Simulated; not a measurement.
A sheet of SiTeS under strain

A free-standing layer, 3 atoms in a cell of 3.296 × 3.296 Å at 120° (1H type), 3.64 Å between its outer nuclei, built from a prototype, its stability not tested in these runs. The program: PBE+D3(BJ), PAW, 420 eV, 15×15×1 mesh. It is strained by x per cent equally along both axes, atoms relaxed; y is the tensile stress along x per length. The small cell can't ripple, as a free sheet would under compression.

| x (%) | y (N/m) | vacuum level over E_F (eV) |
| --- | --- | --- |
| -4.0 | -6.96 | 4.49 |
| -2.0 | -3.09 | 4.65 |
| 0.0 | 0.02 | 4.79 |
| 2.0 | 2.44 | 4.92 |
| 4.0 | 4.32 | 5.05 |
| 7.0 | ? | ? |

Question: Fit y = c1 x + c2 x² to the other rows, give the stiffness, and predict the missing row.

Answer: Least squares on the rows shown. y = 1.404 x − 0.08243 x². The stiffness C11 + C12 is 100 c1 = 140 N/m. At x = 7.0 the fit asked for gives 5.79 N/m. The run gave 6.36 N/m, so the fit is 0.57 N/m too low, 4.3 % of the span of the series, against an rms of 0.03 N/m on the fitted rows. The row lies outside the fitted range. With a term in x³ added, a fit to the same known rows predicts 6.36 N/m, so most of the miss is curvature that the known rows already hold.

In the withheld run the vacuum level lies 5.26 eV over E_F.

Wall times with 3 atoms in the input, where recorded: PBE+D3(BJ) relaxation (5 runs), 92 s to 2.1 min each; PBE+D3(BJ) cell relaxation, 2.7 min. They ran on one thread (processor not recorded). Each time covers all that its run computed. The program was a development build.
